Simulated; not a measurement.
All numbers below come from an electronic-structure code, DFT PBE, scalar-relativistic, plane waves, PAW. Settings: cutoff 420 eV, Γ-centred meshes spaced at most about 0.3 Å⁻¹, and about 0.25 Å⁻¹ or finer for metals (2π included), Gaussian smearing. Spin is collinear in cells that carry moments; the others ran without spin or lost their moments.

Energies over the elements count from the elements' standard structures at the same level, with no fitted energy shifts.

Temperature and zero-point effects are left out. The comparison covers the computed candidates alone. Weakly bound directions are ill-defined at this level, which has no dispersion term. An odd number of electrons in the primitive cell allows no gap without spin; a larger cell or a magnetic state could open one. The cell is a metal run without spin; a magnetic state may lie lower. The reference form of Se is held partly by dispersion forces, which this level lacks.

A search for NbPdSe₃ gave 5 distinct relaxed structures. Coordination counts Se atoms around Nb and Pd (those within 1.25 times the shortest such distance or 1.15 times the sum of covalent radii, 1.27 where that leaves under three; the shortest distance is added where it exceeds 1.18 times the sum of covalent radii). Cells relaxed within their symmetry can be saddle points.

**Question.** Which structure of NbPdSe₃ came out lowest?

**Answer.** The one with space group P4mm (No. 99), reached from: CsInBr3 type (P4mm). It has a = 4.765 Å, c = 6.835 Å, 31.0 Å³/atom, no gap on the mesh. Around Nb lie 1 Se at 2.28 Å and 4 Se at 2.62 Å; around Pd lie 4 Se at 2.55 Å; Se on a site of symmetry 2mm is surrounded by 2 Pd at 2.55 Å and 2 Nb at 2.62 Å; around Se on a site of symmetry 4mm lies 1 Nb at 2.28 Å. Its energy over the elements is −0.38 eV/atom. It lies below the elements, which doesn't yet make it stable against other compounds or structures. An observed structure of this formula, if there is one, may be missing.

```cif
data_structure
_symmetry_space_group_name_H-M 'P4mm'
_symmetry_Int_Tables_number 99
_cell_length_a 4.7650
_cell_length_b 4.7650
_cell_length_c 6.8350
_cell_angle_alpha 90.000
_cell_angle_beta 90.000
_cell_angle_gamma 90.000
_cell_volume 155.19
loop_
_atom_site_label
_atom_site_type_symbol
_atom_site_symmetry_multiplicity
_atom_site_Wyckoff_symbol
_atom_site_fract_x
_atom_site_fract_y
_atom_site_fract_z
_atom_site_occupancy
Nb1 Nb 1 a 0.00000 0.00000 0.71375 1
Pd1 Pd 1 b 0.50000 0.50000 0.68892 1
Se1 Se 2 c 0.00000 0.50000 0.55554 1
Se2 Se 1 a 0.00000 0.00000 0.04794 1
```

**Question.** How much higher is the P-6m2 structure with 28.2 Å³/atom and coordination Nb 6, Pd 3 (reached from: random cell)?

**Answer.** 210 meV/atom. It has no gap on its mesh.

**Question.** How much higher is the P6/mmm structure with 27.5 Å³/atom and coordination Nb 12 from 3.8 Å, Pd 6 (reached from: random cell)?

**Answer.** 1.34 eV/atom. It has no gap on its mesh. It has parallel moments up to 1.9 μB.

Some types were kept out of the candidates beforehand, so the set may lack a known form.
